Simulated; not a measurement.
Cd started on a Si site in α-quartz SiO2, 72 atoms, charge −2

Level of theory: DFT, PBEsol, PAW, plane waves.

Command:

```sh
dft run in.yaml --threads 8 --pin off --max-ram 15200MiB --runs-dir r --events-out ev --progress --plain
```

The input less its lattice and atoms:

```yaml
crystal:
  symmetry: { detect: false }
kpoints:
  mp_grid: { grid: [1, 1, 1], shift: [0.25, 0.25, 0.25] }
hamiltonian:
  xc: pbesol
total_charge: -2
scf:
  occupations: { method: fermi_dirac, width: 0.01 }
relax:
  f_tol: 0.03
  max_steps: 80
  escape_saddle: false
  adjacent_minimum: "off"
output:
  forces: true
  eigenvalues: true
  populations: true
  charged_corrections: { epsilon: 4.5 }
```

Start:

```xyz
72
Lattice="9.9016 0.0000 0.0000 -4.9508 8.5751 0.0000 0.0000 0.0000 10.8859" Properties=species:S:1:pos:R:3 pbc="T T T"
Si    2.3323    0.0344    1.8311
Si   -2.6119    8.5662    7.2413
Si   -0.1325    4.2803    1.8336
Si   -0.1306    4.3163    7.2719
Si    7.2962    0.0274    1.8133
Si    7.2403    0.0207    7.2335
Si    4.7836    4.3582    1.8358
Si    4.8336    4.2716    7.2473
Si   -1.1308    2.0354    3.6368
Si   -1.1494    2.0459    9.0774
Si   -3.6263    6.3100    3.6390
Si   -3.6129    6.2777    9.0656
Si    3.7711    2.0062    3.6341
Si    3.7869    1.9875    9.0594
Si    1.3349    6.3007    3.6029
Si    1.3216    6.2829    9.0885
Si    1.3113    2.2454    0.0083
Si   -1.1520    6.5321   10.8830
Si   -1.1643    6.5372    5.4242
Si    6.2717    2.2550    0.0115
Si    6.2196    2.2732    5.4382
Si    3.7539    6.5611   10.8608
Si    3.8091    6.5463    5.4630
Cd    1.3130    2.2878    5.4104
O     1.3895    1.1274    1.1365
O     1.3814    1.1425    6.5920
O    -1.0967    5.4438    1.1503
O    -1.0724    5.4598    6.6168
O     6.3326    1.1095    1.1645
O     6.3380    1.1762    6.5866
O     3.8806    5.4517    1.1849
O     3.8704    5.4722    6.5936
O     3.3160    0.6306    2.9488
O     3.2606    0.6726    8.4237
O     0.7711    4.9046    2.9831
O     0.8050    4.9157    8.4374
O     8.2499    0.6495    2.9649
O     8.2098    0.6259    8.4351
O     5.7478    4.8828    2.9968
O     5.7364    4.9169    8.4077
O     2.7834    2.5122    4.7996
O     2.7676    2.5397   10.2817
O     0.3081    6.8555    4.8236
O     0.2567    6.7815   10.2246
O     7.7724    2.4803    4.7916
O     7.7343    2.5331   10.2263
O     5.2076    6.8455    4.7803
O     5.2184    6.7815   10.2114
O     0.3006    1.7558    4.2654
O     0.2734    1.7676    9.7256
O    -2.2025    6.0802    4.2803
O    -2.1758    6.0616    9.7418
O     5.2526    1.7467    4.2493
O     5.2455    1.7726    9.7642
O     2.7646    6.0730    4.2759
O     2.7806    6.0807    9.7168
O    -1.0798    3.1203    2.4702
O    -1.0987    3.1685    7.9203
O    -3.5598    7.4273    2.4311
O    -3.5799    7.4246    7.9137
O     3.8390    3.1597    2.4484
O     3.8309    3.1664    7.9054
O     1.3738    7.4510    2.4651
O     1.3623    7.4320    7.9110
O     0.7887    3.6600    0.6165
O     0.8203    3.6701    6.0683
O    -1.6606    7.9389    0.6668
O    -1.7044    7.9778    6.0832
O     5.7468    3.6971    0.6443
O     5.7418    3.6293    6.1192
O     3.2367    7.9551    0.6327
O     3.2670    7.9755    6.1046
```

Steps:

```csv
step,energy less the first (eV),largest force component (eV/Å)
start,0.000,21.988
1,-11.258,7.745
2,-15.278,1.971
3,-16.561,0.635
4,-17.014,0.288
5,-17.035,0.307
6,-17.059,0.322
7,-17.089,0.028
8,-17.089,0.028
```

End:

```
Si Cd O
1.0
     9.90164    0.00000    0.00000
    -4.95082    8.57507    0.00000
     0.00000    0.00000   10.88588
Si Cd O
23 1 48
Cartesian
  2.3788 0.0853 1.9072
  2.1354 0.0725 7.3799
  -0.2057 4.2453 1.8471
  -0.2745 4.5333 7.2270
  2.2432 8.5023 1.8209
  2.3700 8.5578 7.2789
  4.8804 4.2430 1.7462
  4.9181 4.1230 7.1505
  -1.0088 1.8872 3.5019
  -1.1186 2.1062 8.9774
  6.2218 6.3319 3.6046
  6.2384 6.1972 9.0619
  4.0583 2.0317 3.6568
  3.7780 1.9453 9.0356
  1.1076 6.3225 3.7325
  1.2308 6.3519 9.1364
  1.3553 2.3491 10.8847
  -1.2005 6.5701 0.0562
  -1.3491 6.7268 5.5559
  6.2874 2.2467 10.8273
  6.4966 2.1981 5.3266
  3.7309 6.4661 10.8841
  3.7128 6.4354 5.4421
  1.4304 2.4831 5.4410
  1.5010 1.1764 1.1000
  1.1134 1.2311 7.1141
  -1.1275 5.3832 1.1529
  -1.3305 5.7506 6.8611
  6.3477 1.1021 1.0898
  6.4098 1.0570 6.4915
  3.8376 5.3320 1.1486
  3.9516 5.2557 6.5182
  3.3606 0.6661 3.0531
  3.2531 0.5008 8.5331
  0.5862 4.9346 3.0817
  0.5995 5.0062 8.5406
  8.1378 0.5389 2.9599
  8.2628 0.6865 8.3881
  5.8155 4.9438 2.8697
  5.7652 4.7945 8.3896
  3.4479 2.6997 4.9362
  2.7728 2.6155 10.1353
  0.0984 6.9659 4.8349
  0.2689 6.8870 10.3279
  8.0221 2.3944 4.8160
  7.7090 2.5353 10.1305
  5.0823 6.7554 4.6589
  5.1829 6.6798 10.2116
  0.5054 1.5807 3.7689
  0.2669 1.8927 9.7819
  -2.2936 6.0798 4.3913
  -2.2226 6.0520 9.7932
  5.6406 1.7258 4.0225
  5.2255 1.7161 9.7280
  2.5718 6.0539 4.3654
  2.6958 5.9926 9.7325
  -1.1951 3.0691 2.3486
  -1.1085 3.2467 7.8313
  -3.5416 7.5000 2.4961
  -3.6063 7.3201 7.9227
  4.0301 3.0242 2.3427
  3.9781 2.9771 7.8023
  1.2647 7.3914 2.4930
  1.3698 7.5125 8.0133
  0.8793 3.7099 0.7494
  0.6094 4.3384 5.9478
  -1.6614 7.9439 0.7559
  -1.9417 8.1465 6.0655
  5.8254 3.6772 0.5553
  5.9799 3.5713 6.0477
  3.1888 7.8297 0.6713
  3.3070 7.7817 6.2257
```

The run converged.

Time: 81 s of wall time on 8 threads of an EPYC 7R43 processor, on a host shared with other runs; peak host memory 1.8 GiB.

How much energy did the relaxation gain, and which atom moved most?

17.09 eV in 8 steps, from a start with small random displacements; atom 66 (O) moved 0.71 Å, the median atom 0.15 Å (drift of the whole cell removed).

The one k point has no symmetry partners, which can distort the end along one axis.
